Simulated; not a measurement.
Theory: DFT PBE, scalar-relativistic, plane waves, PAW. All cells share a 420 eV cutoff and Γ-centred k meshes spaced at most about 0.3 Å⁻¹ (about 0.25 or finer for metals, 2π included). No spin polarisation.

Each guess is relaxed in cell and atoms at zero pressure, on a coarse mesh first where it starts far from rest and then on a converged one. The steps can't lower the symmetry of the start, but it can rise. Energies are static (0 K, no zero-point motion).

Two unrelaxed guesses for Mg₃CdSe₄:

A.

Space group P-4m2 (No. 115). a = 4.051 Å, b = 4.051 Å, c = 11.458 Å, α = 90.00°, β = 90.00°, γ = 90.00°
```
atom  site  symmetry       x       y       z
  Mg    2e      2mm. 0.0000  0.0000  0.7500
  Mg    1b      -4m2  0.5000  0.5000  0.0000
  Cd    1c      -4m2  0.5000  0.5000  0.5000
  Se    2g      2mm. 0.5000  0.0000  0.1250
  Se    2g      2mm. 0.0000  0.5000  0.3750
```

B.

Space group Pm-3m (No. 221). a = 5.729 Å, b = 5.729 Å, c = 5.729 Å, α = 90.00°, β = 90.00°, γ = 90.00°
```json
{"atom": "Mg", "site": "3d", "symmetry": "4/mm.m", "x": "0.5000", "y": "0.0000", "z": "0.0000"}
{"atom": "Cd", "site": "1b", "symmetry": "m-3m", "x": "0.5000", "y": "0.5000", "z": "0.5000"}
{"atom": "Se", "site": "3c", "symmetry": "4/mm.m", "x": "0.0000", "y": "0.5000", "z": "0.5000"}
{"atom": "Se", "site": "1a", "symmetry": "m-3m", "x": "0.0000", "y": "0.0000", "z": "0.0000"}
```

Problem. Where do they end, and which end is lower?

Solution. A ends lower, by 61 meV/atom. A: P-4m2 at 23.5 Å³/atom → P-4m2 at 27.6 Å³/atom; B: Pm-3m at 23.5 Å³/atom → Pm-3m at 21.7 Å³/atom. Counting Se atoms around Cd and Mg (those within 1.25 times the shortest such distance or 1.15 times the sum of covalent radii), the end of A has Mg 4, Cd 4 and the end of B has Mg 6, Cd 6. End of A. Conventional cell: a = 4.284 Å, c = 12.037 Å. Mg on a site of symmetry 2mm has 4 Se at 2.60 Å; Cd has 4 Se at 2.67 Å; Se on its first site has 4 Mg at 2.60 Å; 2 more sites not described. End of B. Conventional cell: a = 5.581 Å. Mg has 6 Se at 2.79 Å; Cd is surrounded by 6 Se at 2.79 Å; around Se on a site of symmetry 4/mmm lie 2 Cd at 2.79 Å and 4 Mg at 2.79 Å; 1 more site not described.

Cells without such a test can be saddle points. Shaken at random and relaxed again, the end of A came back.
